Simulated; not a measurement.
**TiSi8Mo3: balancing the decomposition**

Method: DFT PBE, scalar-relativistic, plane waves, PAW. All cells share a 420 eV cutoff and Γ-centred k meshes spaced at most about 0.3 Å⁻¹ (about 0.25 or finer for metals, 2π included). No spin polarisation.

Energies over the elements count from the elements' standard structures at the same level, with no fitted energy shifts.

These are static total energies at zero pressure.

A trial structure of TiSi8Mo3 (reached from: Ti/Mo ordered on a cell of Si2Mo; relaxed: space group Cmmm (No. 65), a = 4.567 Å, b = 7.928 Å, c = 9.100 Å) has a formation energy of -0.471 eV/atom. At its composition the lowest mixture among the elements and 14 reference phases computed alike (others may be missing) consists of these:

```
         phase             source  ΔE_f (eV/atom)
Si2Mo (I4/mmm)                COD          -0.494
  TiSi2 (Cmcm)  Materials Project          -0.566
```

Question: Write the balanced decomposition and find its energy per atom, per formula unit and per mole of formula units.

Answer: Balancing Ti, Si and Mo gives TiSi8Mo3 → 3 Si2Mo + TiSi2. The left side holds 12 atoms, and the products take 9/12 (Si2Mo) and 3/12 (TiSi2) of them. The mixture therefore lies at 9/12 × (-0.494) + 3/12 × (-0.566) = -0.512 eV/atom. The reaction energy is -0.512 − (-0.471) = -0.041 eV/atom. Times 12 atoms that is -0.492 eV per TiSi8Mo3, and times 96.485 it is -47 kJ per mole of TiSi8Mo3. Decomposition is downhill, so the trial structure is unstable against this mixture.
